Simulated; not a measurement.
Structure optimisation: calcium, diamond

Theory: DFT, r2SCAN, plane waves (500 eV) with PAW, scalar-relativistic. The PAW files were generated under PBE, with cores re-solved for the functional.

k-point mesh 7×7×7, Fermi-Dirac smearing 0.1 eV, no spin polarisation. Cell and atoms relax.

Starting structure:

```yaml
crystal:
  lattice:
    - [0.0, 3.8908582557, 3.8908582557]
    - [3.8908582557, 0.0, 3.8908582557]
    - [3.8908582557, 3.8908582557, 0.0]
  atoms:
    - { symbol: Ca, position: [0.125, 0.125, 0.125] }
    - { symbol: Ca, position: [0.875, 0.875, 0.875] }
hamiltonian:
  xc: r2scan
  pseudopotentials:
    kind: paw
    paw:
      Ca: "pseudopotentials/Ca.paw"
basis:
  ecutwfc: 500
  fft_grid_basis: typed
kpoints:
  mp_grid: { grid: [7, 7, 7], shift: [0, 0, 0] }
magnetization:
  spin_polarized: false
scf:
  occupations: { method: fermi_dirac, width: 0.1 }
relax:
  max_steps: 60
  f_tol: 0.01
  cell: {}
```

Question: The pressure at the start is 1.9 GPa. By how much does the volume change?

Answer: From 58.90 to 81.14 Å³ per atom, 37.7 %. The final cell has a = 8.658 Å.

Question: How much energy does the relaxation gain?

Answer: 121.2 meV per atom.

Path of the relaxation (the plane waves are chosen anew near the end, which can shift the energy a little):

| step | E − E(final) (meV/atom) | V (Å³/atom) | P (GPa) | max force (eV/Å) |
| --- | --- | --- | --- | --- |
| 0 | 121.20 | 58.903 | 1.87 | 0.000 |
| 1 | 72.10 | 63.717 | 1.41 | 0.000 |
| 2 | 15.57 | 73.108 | 0.57 | 0.000 |
| 3 | 1.66 | 81.136 | 0.03 | 0.000 |
| 4 | 0.00 | 81.136 | 0.04 | 0.000 |

Cost: the r2SCAN relaxation behind this (2 atoms in its input) needed 42 s of wall time on one thread of Intel Xeon Platinum 8259CL (Skylake/Cascade Lake). Launch command: `dft run input.yaml --threads 1 --pin off --max-ram 3584MiB --backend cpu --events-out ev --progress --plain --runs-dir out`. The host was shared, and the program was a development build.
